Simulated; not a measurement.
Level of theory: DFT PBE, scalar-relativistic, plane waves, PAW. Cutoff 420 eV, Γ-centred meshes of about 0.25 Å⁻¹ or finer for metals and 0.3 Å⁻¹ for insulators (2π included), Gaussian smearing. No spin polarisation.

These are static total energies at zero pressure.

Two relaxed structures of ZnS₇:

A.

Space group P4mm (No. 99). a = 4.788 Å, b = 4.788 Å, c = 8.571 Å, α = 90.00°, β = 90.00°, γ = 90.00°
| atom | site | symmetry | x | y | z |
| --- | --- | --- | --- | --- | --- |
| Zn | 1a | 4mm | 0.0000 | 0.0000 | 0.4612 |
| S | 2c | 2mm. | 0.5000 | 0.0000 | 0.5056 |
| S | 4d | ..m | 0.2757 | 0.2757 | 0.0405 |
| S | 1b | 4mm | 0.5000 | 0.5000 | 0.5701 |

B.

Space group P2 (No. 3). a = 4.508 Å, b = 5.421 Å, c = 11.506 Å, α = 90.00°, β = 95.88°, γ = 90.00°
```tsv
atom	site	symmetry	x	y	z
Zn	1a	2	0.0000	0.7742	0.0000
S	2e	1	0.8834	0.5445	0.2646
S	2e	1	0.1968	0.7115	0.3805
S	2e	1	0.7038	0.7979	0.1391
S	1b	2	0.0000	0.9301	0.5000
```

Problem. Which form is favoured at zero pressure, and by what margin per atom?

Solution. B is lower, by 282 meV/atom. A has space group P4mm (No. 99), 24.6 Å³/atom and no gap on its mesh; B has space group P2 (No. 3), 35.0 Å³/atom and a gap of 1.82 eV. Counting S atoms around Zn (those within 1.25 times the shortest such distance or 1.15 times the sum of covalent radii), A has Zn 4 and B has Zn 2. A and B both hold S–S units of three or more atoms. Both come from trial cells of a structure search.

No dispersion correction is applied, so the spacing and binding between layers, chains or molecules are poorly described (P4mm, P2), and this can change margins and order among such cells. Kohn–Sham gaps at this level usually fall short of measured ones. B has imaginary phonons (to 51i cm⁻¹), so it is a saddle point at this level. Other cells relaxed within their symmetry can be saddle points.

Wall-clock times, where recorded: PBE cell relaxation (2 runs, 8 atoms), 63 to 94 s each on one thread; PBE phonon run, 13 min on 3 threads. They ran on Arm Neoverse V2. Launch command of the longest: `dft run input.yaml --threads 3 --pin off --max-ram 7680MiB --backend cpu --events-out ev --progress --plain --runs-dir out`. The times give a sense of scale, and aren't a controlled comparison. The hosts were shared, and the program was a development build.
